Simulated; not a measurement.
Theory: DFT PBE, scalar-relativistic, plane waves, PAW. All cells share a 420 eV cutoff and Γ-centred k meshes spaced at most about 0.3 Å⁻¹ (about 0.25 or finer for metals, 2π included). No spin polarisation.

Temperature and zero-point effects are left out.

Two forms of Yb2B2Mo were relaxed alike.

1. Space group P-3m1 (No. 164), trigonal, a = 4.354 Å, c = 6.009 Å. Around Yb lie 3 B at 2.57 Å and 3 Mo at 3.01 Å; around B lie 1 B at 1.59 Å, 1 Mo at 2.21 Å and 3 Yb at 2.57 Å; Mo has 2 B at 2.21 Å and 6 Yb at 3.01 Å.

2. Space group P-6m2 (No. 187), hexagonal, a = 4.519 Å, c = 4.686 Å. Around Yb on its first site lie 2 B at 2.34 Å, 3 B at 2.61 Å, 6 Yb at 3.51 Å and 6 Mo at 3.51 Å; Yb on its second site has 3 B at 2.61 Å and 3 Mo at 2.61 Å; B on its first site is surrounded by 2 Mo at 2.34 Å and 3 Yb at 2.61 Å; B on its second site is surrounded by 2 Yb at 2.34 Å, 3 Yb at 2.61 Å and 3 Mo at 2.61 Å; Mo is surrounded by 2 B at 2.34 Å, 3 B at 2.61 Å, 3 Yb at 2.61 Å and 6 Yb at 3.51 Å.

Problem. Which would you expect to be lower, and how large is the difference?

Solution. Cell 1 is lower, by 18 meV/atom. Cell 1 has space group P-3m1 (No. 164), 19.7 Å³/atom and no gap on its mesh; cell 2 has space group P-6m2 (No. 187), 16.6 Å³/atom and no gap. Counting B atoms around Mo and Yb (those within 1.25 times the shortest such distance or 1.15 times the sum of covalent radii, 1.27 where that leaves under three; a plus sign parts nearer from farther groups; a slash parts the counts of unlike sites), cell 1 has Yb 3, Mo 2 and cell 2 has Yb 3/2+3, Mo 2+3. Cell 1 holds B–B pairs (shortest 1.59 Å); in cell 2 the shortest B–B distance is 3.51 Å. The lower one is the more open, so pressure narrows the difference. Even the lower one lies +0.40 eV/atom against the reference forms of the elements (uncorrected), so neither is stable at this level. Both come from invented guesses. The lowest form computed isn't among them: it has space group P-3m1 (No. 164), 17.2 Å³/atom and lies 0.38 eV/atom below the best shown.

The k mesh leaves some 4 meV/atom of noise in the energy of each metallic cell. The 4f shell of Yb is treated without a Hubbard U. Cells relaxed within their symmetry can be saddle points. Some types were kept out of the candidates beforehand, so the set may lack a known form.
